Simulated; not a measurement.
An input:

```yaml
crystal:
  lattice:
    - [-2.0493714404, 2.0493714404, 2.0493714404]
    - [2.0493714404, -2.0493714404, 2.0493714404]
    - [2.0493714404, 2.0493714404, -2.0493714404]
  atoms:
    - { symbol: "Y", position: [0.0, 0.0, 0.0] }
hamiltonian:
  xc: pbe
  pseudopotentials:
    kind: paw
    paw:
      "Y": "pseudopotentials/Y.paw"
basis:
  ecutwfc: 420
  fft_grid_basis: typed
kpoints:
  mp_grid: { grid: [12, 12, 12], shift: [0, 0, 0] }
magnetization:
  spin_polarized: false
scf:
  occupations: { method: fermi_dirac, width: 0.1 }
  lower_state_search: "off"
output:
  stress: true
```

Terminal output

```
Engine: dft, x86_64-unknown-linux-gnu
Pseudopotentials: kind: paw
Pseudopotential: Y, paw, valence charge 11, recommended cutoff 420 eV (normal) 
Functional definition: PBE
  parameter kappa = 0.804
  parameter beta = 0.06672455060314922
  exchange = pbe_x(kappa = kappa, mu = beta*pi^2/3)
  correlation = pbe_c(beta = beta)
Crystal: 1 atoms, lattice volume = 34.429 Å³
Basis set: ecut = 420 eV, 675 PW (Γ)
Bands: 10, of which v1, the nominal top of the filled ones, is band 6 counted from 1 (5 counted from 0)
Symmetry: 48 space group operations
Space group: Im-3m (ITA 229), of the structure as read, at distance tolerance 3.3e-5 Å
k-points: 72 of 1728
Non-local potential: Y, projectors of the file, l = 0: 3, l = 1: 2, l = 2: 2, l = 3: 1
PAW form: soft (Blöchl's): semilocal exchange-correlation on the pseudo side does not see the compensation charge
PAW one-centre angular grid: Y, 590 points (default); XC on 64 Gauss nodes
Initial density: superposition of atomic densities (neutral atoms: chi_scale 0, normalization atom), corrected by the library's trained network
Initial wavefunctions: pseudopotential atomic-orbital guess
Functional: x = pbe(κ = 0.804, μ = 0.2195149727645171), c = pbe(β = 0.06672455060314922)
SCF iter   1: F=—  HF=-3848.580028 eV  |F-HF|=—  |Δ(HF+E_count)|=         —  Δρ=1.34e-3  dr2=2.63e-4  ethr=1.77e-3  ⟨swp⟩=5.0  Hψ=4103  notcnv=0
SCF iter   2: F=—  HF=-3848.580267 eV  |F-HF|=—  |Δ(HF+E_count)|=   2.39e-4  Δρ=8.35e-4  dr2=1.07e-4  ethr=2.39e-6  ⟨swp⟩=2.2  Hψ=1724  notcnv=0
SCF iter   3: F=—  HF=-3848.580450 eV  |F-HF|=—  |Δ(HF+E_count)|=   1.83e-4  Δρ=1.43e-4  dr2=9.15e-6  ethr=9.75e-7  ⟨swp⟩=3.0  Hψ=1197  notcnv=0
SCF iter   4: F=—  HF=-3848.580447 eV  |F-HF|=—  |Δ(HF+E_count)|=   2.76e-6  Δρ=8.86e-5  dr2=2.18e-6  ethr=8.32e-8  ⟨swp⟩=2.3  Hψ=1013  notcnv=0
iter 5 did not close the SCF: its close was put off for the readings that it lacked (scf_convergence_deferred on its scf_iter line)
SCF iter   5: F=-3848.580447 eV  HF=-3848.580447 eV  |F-HF|=1.48e-8  |Δ(HF+E_count)|=   3.12e-7  Δρ=1.33e-5  dr2=3.72e-8  ethr=1.98e-8  ⟨swp⟩=2.2  Hψ=1127  notcnv=0
SCF iter   6: F=-3848.580447 eV  HF=-3848.580447 eV  |F-HF|=3.32e-9  |Δ(HF+E_count)|=   5.04e-9  Δρ=5.06e-6  dr2=5.64e-9  ethr=3.38e-10  ⟨swp⟩=2.0  Hψ=2364  notcnv=0
SCF 1 converged in 6 iterations: F = -3848.580447 eV  dr2 = 5.64e-9
SCF converged after 6 iterations
Free energy (F): -3848.580447 eV
Harris-Foulkes:  -3848.580447 eV  (|F-HF|=3.32e-9)
Internal energy: -3848.497968 eV  (E = F + TS)
E sigma→0 (E₀):  -3848.539208 eV
Entropy (-TS):   -0.082479 eV (-82.479 meV/atom)
Fermi energy:    8.939163 eV
--- Per-component energies (eV) ---
  E_band       = -128.609403
  E_kinetic    = 303.599452
  E_local      = -630.472107  (includes V_loc(G=0)·N_el)
  E_nonlocal   = 49.973763
  E_hartree    = 199.718488
  E_xc         = -172.496307
  E_vxc        = -197.934934  (∫ρ·V_xc dr)
  E_paw        = -2825.310403  (= ΣΔE_a)
  E_vpaw       = -53.210897  (= ΣTr[D̂ρ^β])
  E_aug_tail   = 0.000003  (compensation charges beyond the density's cutoff)
  E_ewald      = -773.510859
  E_smearing   = -0.082479  (= −TS)
  E_closure    = 0.000000  (closes the sum)
  Σ components = -3848.580447   (vs F -3848.580447, Δ=0.00e0)
--- Stress (GPa, compression-positive) ---
       -1.422167       0.000000       0.000000
        0.000000      -1.422167       0.000000
        0.000000       0.000000      -1.422167
  P = ⅓ Tr σ = -1.4222 GPa (-14.222 kbar)
```

The PBE equation of state behind this took 2.2 s of wall time on one thread (processor not recorded). The program was a development build.
